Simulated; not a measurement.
Method: DFT PBE, scalar-relativistic, plane waves, PAW. Settings: cutoff 420 eV, Γ-centred meshes spaced at most about 0.3 Å⁻¹ (2π included), Gaussian smearing. No spin polarisation.

The zero of energy is the elements' standard structures at the same level (N₂ as a molecule); no fitted shifts are applied.

Temperature and zero-point effects are left out. Larger cells and other orderings weren't all tried, so the list isn't exhaustive. Kohn–Sham gaps at this level usually fall short of measured ones.

A search for ScAl5N6 gave 4 distinct relaxed structures. Coordination counts N atoms around Al and Sc (those within 1.25 times the shortest such distance or 1.15 times the sum of covalent radii, 1.27 where that leaves under three). Cells relaxed within their symmetry can be saddle points.

Task: Which structure of ScAl5N6 came out lowest?

Result: The one with Sc and Al ordered on rock salt sites, space group P-3m1 (No. 164), reached from: Sc and Al ordered on rock salt sites. It has a = 2.937 Å, c = 14.378 Å, 9.0 Å³/atom, a gap of 1.19 eV on the mesh. Sc has 6 N at 2.17 Å, 6 Sc at 2.94 Å and 6 Al at 3.02 Å; Al on a site of symmetry 3m is surrounded by 6 N at 2.04–2.06 Å, 9 Al at 2.90–2.94 Å and 3 Sc at 3.02 Å; Al on a second site of symmetry 3m has 6 N at 2.06 Å; N on its first site is surrounded by 3 Al at 2.04 Å and 3 Sc at 2.17 Å; 3 more sites not described. Its energy over the elements is −1.260 eV/atom. Whether it is stable depends on the other phases of the system, which aren't compared here. An observed structure of this formula, if there is one, may be missing.

```
Sc Al N
1.0
     2.93715    0.00000    0.00000
    -1.46857    2.54364    0.00000
     0.00000    0.00000   14.37813
Sc Al N
1 5 6
Direct
  0.00000 0.00000 0.00000
  0.33333 0.66667 0.82626
  0.66667 0.33333 0.66299
  0.00000 0.00000 0.50000
  0.33333 0.66667 0.33701
  0.66667 0.33333 0.17374
  0.66667 0.33333 0.90555
  0.00000 0.00000 0.74439
  0.33333 0.66667 0.58148
  0.66667 0.33333 0.41852
  0.00000 0.00000 0.25561
  0.33333 0.66667 0.09445
```

Task: How much higher is the Cmmm structure with 9.0 Å³/atom and coordination Sc 6, Al 6 (reached from: Sc and Al ordered on rock salt sites)?

Result: 41 meV/atom. Its gap on the mesh is 2.17 eV.

Task: How much higher is the Pmmm structure with 9.0 Å³/atom and coordination Sc 6, Al 6 (reached from: Sc and Al ordered on rock salt sites)?

Result: 19 meV/atom. Its gap on the mesh is 1.89 eV.

Some candidate types were left out of the draw beforehand, so a known form may be missing.
